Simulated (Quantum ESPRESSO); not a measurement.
# CdS, zinc blende or diamond type, strained in the (001) plane: a series in biaxial strain in the plane, part 3 of 6

Aim: how the results for CdS, zinc blende or diamond type, strained in the (001) plane change with biaxial strain in the plane.

Quantum ESPRESSO 7.5; plane-wave DFT, PBE, GBRV ultrasoft pseudopotentials.

So far. Step 2 (Relaxing cell and ions of the reference):  The last row is no step: it is a fresh SCF in the final cell with a new plane-wave basis, +2 meV from the row before. Step 3 (Variable-cell relaxation, -4 %):  The last row is no step: it is a fresh SCF in the final cell with a new plane-wave basis, -9 meV from the row before.

## 5. Complex bands with pwcond.x, -4 %

Level of this step: complex band structure by pwcond; plane-wave DFT, PBE, GBRV ultrasoft pseudopotentials (Quantum ESPRESSO).

pwcond with ikind = 0 solves for the decaying states at each energy.

File m0.cbs.in:

```
&inputcond
  outdir = './out'
  prefixl = 'm0.scf'
  band_file = 'm0.cbs'
  ikind = 0
  ewind = 4.0
  epsproj = 1e-05
  nz1 = 7
  energy0 = 3.0
  denergy = -0.1
/
3
  0.00000000 0.00000000 1.00000000
  0.50000000 0.00000000 1.00000000
  0.50000000 0.50000000 1.00000000
41
```

Started as:

```
$ OMP_NUM_THREADS=1 mpirun -n 4 pwcond.x -in m0.cbs.in > m0.cbs.out
```

The program printed:

```text
[banner, memory and clock lines left out]
Program PWCOND v.7.5 starts

          URL

     ./out/m0.scf.save/

     IMPORTANT: XC functional enforced from input :
     Exchange-correlation= PBE
                           (   1   4   3   4   0   0   0)
     Any further DFT definition will be discarded
     Please, verify this is what you really want

     Check: negative core charge=   -0.000002

     negative rho (up, down):  4.139E-02 0.000E+00
     Reading collected, re-writing distributed wavefunctions

===== INPUT FILE containing the left lead =====

     GEOMETRY:

     lattice parameter (alat)  =       7.5973  a.u.
     the volume                =     683.6103 (a.u.)^3
     the cross section         =      57.7185 (a.u.)^2
     l of the unit cell        =       1.5590 (alat)
     number of atoms/cell      =            4
     number of atomic types    =            2

     crystal axes: (cart. coord. in units of alat)
               a(1) = (  1.0000  0.0000  0.0000 )
               a(2) = (  0.0000  1.0000  0.0000 )
               a(3) = (  0.0000  0.0000  1.5590 )

   Cartesian axes

     site n.     atom                  positions (alat units)
          1        Cd     tau(  1)=(  0.0000  0.0000  1.5590  )
          2        S      tau(  2)=(  0.5000  0.0000  0.3897  )
          3        Cd     tau(  3)=(  0.5000  0.5000  0.7795  )
          4        S      tau(  4)=(  0.0000  0.5000  1.1692  )

     nr1s                      =           32
     nr2s                      =           32
     nr3s                      =           48
     nr1sx                     =           32
     nr2sx                     =           32
     nr3sx                     =           48
     nr1                       =           36
     nr2                       =           36
     nr3                       =           54
     nr1x                      =           36
     nr2x                      =           36
     nr3x                      =           54

 _______________________________
  Radii of nonlocal spheres:

     type       ibeta     ang. mom.          radius (alat units)
       Cd         1         0                    0.3091
       Cd         2         0                    0.3091
       Cd         3         1                    0.3091
       Cd         4         1                    0.3091
       Cd         5         2                    0.3091
       Cd         6         2                    0.3091
       S          1         0                    0.1985
       S          2         0                    0.1985
       S          3         1                    0.1985
       S          4         1                    0.1985
       S          5         2                    0.1985
       S          6         2                    0.1985
----- General information -----

----- Complex band structure calculation -----

     nrx                       =           32
     nry                       =           32
     nz1                       =            7

     energy0               =         3.0E+00
     denergy               =        -1.0E-01
     nenergy               =         41
     ecut2d                =         4.0E+01
     ewind                 =         4.0E+00
     epsproj               =         1.0E-05

     number of k_|| points=    3
                       cryst. coord.
        k(    1) = (   0.0000000   0.0000000), wk =   0.3333333
        k(    2) = (   0.5000000   0.0000000), wk =   0.3333333
        k(    3) = (   0.5000000   0.5000000), wk =   0.3333333
----- Information about left lead -----

     nocros                   =           18
     noins                    =           54
     norb                     =           90
     norbf                    =           90
     nrz                      =           48

      iorb      type   ibeta   ang. mom.   m       position (alat)
        1        1       1        0        1   taunew(   1)=(  0.0000  0.0000  0.0000)
        2        1       2        0        1   taunew(   2)=(  0.0000  0.0000  0.0000)
        3        1       3        1        1   taunew(   3)=(  0.0000  0.0000  0.0000)
        4        1       3        1        2   taunew(   4)=(  0.0000  0.0000  0.0000)
        5        1       3        1        3   taunew(   5)=(  0.0000  0.0000  0.0000)
        6        1       4        1        1   taunew(   6)=(  0.0000  0.0000  0.0000)
        7        1       4        1        2   taunew(   7)=(  0.0000  0.0000  0.0000)
        8        1       4        1        3   taunew(   8)=(  0.0000  0.0000  0.0000)
        9        1       5        2        1   taunew(   9)=(  0.0000  0.0000  0.0000)
       10        1       5        2        2   taunew(  10)=(  0.0000  0.0000  0.0000)
       11        1       5        2        3   taunew(  11)=(  0.0000  0.0000  0.0000)
       12        1       5        2        4   taunew(  12)=(  0.0000  0.0000  0.0000)
       13        1       5        2        5   taunew(  13)=(  0.0000  0.0000  0.0000)
       14        1       6        2        1   taunew(  14)=(  0.0000  0.0000  0.0000)
       15        1       6        2        2   taunew(  15)=(  0.0000  0.0000  0.0000)
       16        1       6        2        3   taunew(  16)=(  0.0000  0.0000  0.0000)
       17        1       6        2        4   taunew(  17)=(  0.0000  0.0000  0.0000)
       18        1       6        2        5   taunew(  18)=(  0.0000  0.0000  0.0000)
       19        2       1        0        1   taunew(  19)=(  0.5000  0.0000  0.3897)
       20        2       2        0        1   taunew(  20)=(  0.5000  0.0000  0.3897)
       21        2       3        1        1   taunew(  21)=(  0.5000  0.0000  0.3897)
       22        2       3        1        2   taunew(  22)=(  0.5000  0.0000  0.3897)
       23        2       3        1        3   taunew(  23)=(  0.5000  0.0000  0.3897)
       24        2       4        1        1   taunew(  24)=(  0.5000  0.0000  0.3897)
       25        2       4        1        2   taunew(  25)=(  0.5000  0.0000  0.3897)
       26        2       4        1        3   taunew(  26)=(  0.5000  0.0000  0.3897)
       27        2       5        2        1   taunew(  27)=(  0.5000  0.0000  0.3897)
       28        2       5        2        2   taunew(  28)=(  0.5000  0.0000  0.3897)
       29        2       5        2        3   taunew(  29)=(  0.5000  0.0000  0.3897)
       30        2       5        2        4   taunew(  30)=(  0.5000  0.0000  0.3897)
       31        2       5        2        5   taunew(  31)=(  0.5000  0.0000  0.3897)
       32        2       6        2        1   taunew(  32)=(  0.5000  0.0000  0.3897)
       33        2       6        2        2   taunew(  33)=(  0.5000  0.0000  0.3897)
       34        2       6        2        3   taunew(  34)=(  0.5000  0.0000  0.3897)
       35        2       6        2        4   taunew(  35)=(  0.5000  0.0000  0.3897)
       36        2       6        2        5   taunew(  36)=(  0.5000  0.0000  0.3897)
       37        1       1        0        1   taunew(  37)=(  0.5000  0.5000  0.7795)
       38        1       2        0        1   taunew(  38)=(  0.5000  0.5000  0.7795)
       39        1       3        1        1   taunew(  39)=(  0.5000  0.5000  0.7795)
       40        1       3        1        2   taunew(  40)=(  0.5000  0.5000  0.7795)
       41        1       3        1        3   taunew(  41)=(  0.5000  0.5000  0.7795)
       42        1       4        1        1   taunew(  42)=(  0.5000  0.5000  0.7795)
       43        1       4        1        2   taunew(  43)=(  0.5000  0.5000  0.7795)
       44        1       4        1        3   taunew(  44)=(  0.5000  0.5000  0.7795)
       45        1       5        2        1   taunew(  45)=(  0.5000  0.5000  0.7795)
       46        1       5        2        2   taunew(  46)=(  0.5000  0.5000  0.7795)
       47        1       5        2        3   taunew(  47)=(  0.5000  0.5000  0.7795)
       48        1       5        2        4   taunew(  48)=(  0.5000  0.5000  0.7795)
       49        1       5        2        5   taunew(  49)=(  0.5000  0.5000  0.7795)
       50        1       6        2        1   taunew(  50)=(  0.5000  0.5000  0.7795)
       51        1       6        2        2   taunew(  51)=(  0.5000  0.5000  0.7795)
       52        1       6        2        3   taunew(  52)=(  0.5000  0.5000  0.7795)
       53        1       6        2        4   taunew(  53)=(  0.5000  0.5000  0.7795)
       54        1       6        2        5   taunew(  54)=(  0.5000  0.5000  0.7795)
       55        2       1        0        1   taunew(  55)=(  0.0000  0.5000  1.1692)
       56        2       2        0        1   taunew(  56)=(  0.0000  0.5000  1.1692)
       57        2       3        1        1   taunew(  57)=(  0.0000  0.5000  1.1692)
       58        2       3        1        2   taunew(  58)=(  0.0000  0.5000  1.1692)
       59        2       3        1        3   taunew(  59)=(  0.0000  0.5000  1.1692)
       60        2       4        1        1   taunew(  60)=(  0.0000  0.5000  1.1692)
       61        2       4        1        2   taunew(  61)=(  0.0000  0.5000  1.1692)
       62        2       4        1        3   taunew(  62)=(  0.0000  0.5000  1.1692)
       63        2       5        2        1   taunew(  63)=(  0.0000  0.5000  1.1692)
       64        2       5        2        2   taunew(  64)=(  0.0000  0.5000  1.1692)
       65        2       5        2        3   taunew(  65)=(  0.0000  0.5000  1.1692)
       66        2       5        2        4   taunew(  66)=(  0.0000  0.5000  1.1692)
       67        2       5        2        5   taunew(  67)=(  0.0000  0.5000  1.1692)
       68        2       6        2        1   taunew(  68)=(  0.0000  0.5000  1.1692)
       69        2       6        2        2   taunew(  69)=(  0.0000  0.5000  1.1692)
       70        2       6        2        3   taunew(  70)=(  0.0000  0.5000  1.1692)
       71        2       6        2        4   taunew(  71)=(  0.0000  0.5000  1.1692)
       72        2       6        2        5   taunew(  72)=(  0.0000  0.5000  1.1692)
       73        1       1        0        1   taunew(  73)=(  0.0000  0.0000  1.5590)
       74        1       2        0        1   taunew(  74)=(  0.0000  0.0000  1.5590)
       75        1       3        1        1   taunew(  75)=(  0.0000  0.0000  1.5590)
       76        1       3        1        2   taunew(  76)=(  0.0000  0.0000  1.5590)
       77        1       3        1        3   taunew(  77)=(  0.0000  0.0000  1.5590)
       78        1       4        1        1   taunew(  78)=(  0.0000  0.0000  1.5590)
       79        1       4        1        2   taunew(  79)=(  0.0000  0.0000  1.5590)
       80        1       4        1        3   taunew(  80)=(  0.0000  0.0000  1.5590)
       81        1       5        2        1   taunew(  81)=(  0.0000  0.0000  1.5590)
       82        1       5        2        2   taunew(  82)=(  0.0000  0.0000  1.5590)
       83        1       5        2        3   taunew(  83)=(  0.0000  0.0000  1.5590)
       84        1       5        2        4   taunew(  84)=(  0.0000  0.0000  1.5590)
       85        1       5        2        5   taunew(  85)=(  0.0000  0.0000  1.5590)
       86        1       6        2        1   taunew(  86)=(  0.0000  0.0000  1.5590)
       87        1       6        2        2   taunew(  87)=(  0.0000  0.0000  1.5590)
       88        1       6        2        3   taunew(  88)=(  0.0000  0.0000  1.5590)
       89        1       6        2        4   taunew(  89)=(  0.0000  0.0000  1.5590)
       90        1       6        2        5   taunew(  90)=(  0.0000  0.0000  1.5590)
 ngper, shell number =          185          28
 ngper, n2d =          185         144
---  E-Ef =    3.0000000  k =    0.0000000   0.0000000
---  ie =          1  ik =          1
 Nchannels of the left tip =            1
 Right moving states:
   k1(2pi/a)   k2(2pi/a)   E-Ef (eV)
   0.4352637   0.0000000   3.0000000
 Left moving states:
   k1(2pi/a)   k2(2pi/a)   E-Ef (eV)
  -0.4352637   0.0000000   3.0000000

---  E-Ef =    2.9000000  k =    0.0000000   0.0000000
---  ie =          2  ik =          1
 Nchannels of the left tip =            1
 Right moving states:
   k1(2pi/a)   k2(2pi/a)   E-Ef (eV)
   0.4155613   0.0000000   2.9000000
 Left moving states:
   k1(2pi/a)   k2(2pi/a)   E-Ef (eV)
  -0.4155610   0.0000000   2.9000000
[... further energies and points left out ...]
---  E-Ef =   -0.9000000  k =    0.5000000   0.5000000
---  ie =         40  ik =          3
 Nchannels of the left tip =            0
 Right moving states:
   k1(2pi/a)   k2(2pi/a)   E-Ef (eV)
 Left moving states:
   k1(2pi/a)   k2(2pi/a)   E-Ef (eV)

---  E-Ef =   -1.0000000  k =    0.5000000   0.5000000
---  ie =         41  ik =          3
 Nchannels of the left tip =            0
 Right moving states:
   k1(2pi/a)   k2(2pi/a)   E-Ef (eV)
 Left moving states:
   k1(2pi/a)   k2(2pi/a)   E-Ef (eV)

Note: The following floating-point exceptions are signalling: IEEE_UNDERFLOW_FLAG IEEE_DENORMAL
Note: The following floating-point exceptions are signalling: IEEE_UNDERFLOW_FLAG IEEE_DENORMAL
Note: The following floating-point exceptions are signalling: IEEE_UNDERFLOW_FLAG IEEE_DENORMAL
Note: The following floating-point exceptions are signalling: IEEE_UNDERFLOW_FLAG IEEE_DENORMAL
```

The job ended after 7.9 min (4 MPI ranks of Intel Xeon Platinum 8259CL at 2.50GHz (Skylake/Cascade Lake), shared host; peak memory 0.36 GiB; 31 min of CPU time).

K across = (0, 0) in the cell's reciprocal vectors; values within 0.0025 1/Å of each other count once, columns are sorted by size at each energy, a dash where no further value was kept. Table of Im kz of the slowest decaying states by energy, zero at the highest filled level of the SCF mesh:

```tsv
energy (eV)	decay 1 (Å⁻¹)	decay 2 (Å⁻¹)	decay 3 (Å⁻¹)
-1.00	1.15	1.51	1.71
-0.80	1.14	1.50	1.71
-0.60	1.13	1.49	1.71
-0.40	1.11	1.48	1.71
-0.20	0.067	1.10	1.46
0.00	0.013	0.093	1.09
0.10	0.099	0.139	1.08
0.30	0.104	0.232	1.07
0.50	0.098	0.29	1.05
0.70	0.08	0.333	1.03
0.90	0.033	0.366	1.01
1.10	0.393	0.99	1.39
1.30	0.415	0.966	1.38
1.50	0.433	0.939	1.36
1.70	0.447	0.91	1.35
1.90	0.459	0.879	1.34
2.00	0.464	0.863	1.33
2.20	0.472	0.764	0.893
2.40	0.477	0.699	0.886
2.60	0.481	0.64	0.868
2.80	0.483	0.581	0.844
3.00	0.484	0.52	0.816
```

K across = (1/2, 0) in the cell's reciprocal vectors; values within 0.0025 1/Å of each other count once, columns are sorted by size at each energy, a dash where no further value was kept. The Im kz of the slowest decaying states by energy, zero at the highest filled level of the SCF mesh:

```tsv
energy (eV)	decay 1 (Å⁻¹)	decay 2 (Å⁻¹)	decay 3 (Å⁻¹)
-1.00	0.056	0.971	-
-0.90	0.107	0.901	1.37
-0.70	0.162	0.654	1.4
-0.60	0.181	0.483	1.44
-0.40	0.211	0.79	1.44
-0.30	0.222	0.834	1.43
-0.20	0.232	0.863	1.43
0.00	0.248	0.898	1.43
0.10	0.255	0.909	1.43
0.20	0.26	0.918	1.42
0.40	0.268	0.929	1.42
0.50	0.271	0.932	1.42
0.70	0.274	0.936	1.41
0.80	0.275	0.936	1.41
0.90	0.274	0.936	1.41
1.10	0.272	0.934	1.41
1.20	0.269	0.933	1.41
1.30	0.266	0.931	1.40
1.50	0.257	0.925	1.35
1.60	0.252	0.922	1.28
1.80	0.238	0.914	1.21
1.90	0.229	0.91	1.18
2.00	0.219	0.906	1.16
2.20	0.194	0.897	1.11
2.30	0.179	0.891	1.09
2.40	0.161	0.886	1.07
2.60	0.111	0.875	1.03
2.70	0.069	0.869	1.01
2.90	0.856	0.972	1.76
3.00	0.849	0.954	1.76
```

K across = (1/2, 1/2) in the cell's reciprocal vectors; values within 0.0025 1/Å of each other count once, columns are sorted by size at each energy, a dash where no further value was kept. Table of Im kz of the slowest decaying states by energy, zero at the highest filled level of the SCF mesh:

```tsv
energy (eV)	decay 1 (Å⁻¹)	decay 2 (Å⁻¹)	decay 3 (Å⁻¹)
-1.00	0.383	0.472	1.58
-0.90	0.392	0.48	1.58
-0.80	0.399	0.486	1.58
-0.70	0.405	0.491	1.59
-0.60	0.41	0.496	1.59
-0.50	0.414	0.5	1.59
-0.40	0.417	0.503	1.60
-0.20	0.421	0.507	1.60
-0.10	0.422	0.508	1.60
0.00	0.423	0.509	1.60
0.10	0.423	0.509	1.60
0.20	0.422	0.509	1.6
0.30	0.421	0.508	1.60
0.40	0.42	0.507	1.59
0.50	0.418	0.505	1.59
0.60	0.415	0.503	1.59
0.70	0.412	0.501	1.58
0.80	0.409	0.498	1.58
0.90	0.405	0.495	1.57
1.10	0.396	0.488	1.57
1.20	0.39	0.483	1.56
1.30	0.385	0.479	1.56
1.40	0.379	0.474	1.56
1.50	0.372	0.468	1.55
1.60	0.365	0.463	1.55
1.70	0.357	0.457	1.54
1.80	0.349	0.45	1.54
1.90	0.34	0.443	1.54
2.00	0.331	0.436	1.53
2.10	0.321	0.428	1.53
2.20	0.31	0.42	1.52
2.40	0.286	0.401	1.52
2.50	0.273	0.391	1.51
2.60	0.259	0.381	1.51
2.70	0.243	0.369	1.50
2.80	0.226	0.357	1.50
2.90	0.206	0.344	1.50
3.00	0.184	0.33	1.49
```

(Part 3 of 6 ends here.)

[Logs are printed without paths, hosts, clocks, repeated set-up lines and the standing remarks that a program may print on its own settings, such as how far it seeks lower states.]

[Hosts, paths, dates, database ids (printed as entryN), source tags and the programs' standing remarks are cut or masked in the printed files.]

[Maps of the electrostatic potential energy from the unnamed code leave out the sawtooth potential of an applied field or a dipole correction, so their vacuum need not be flat; planar profiles and work functions include it.]
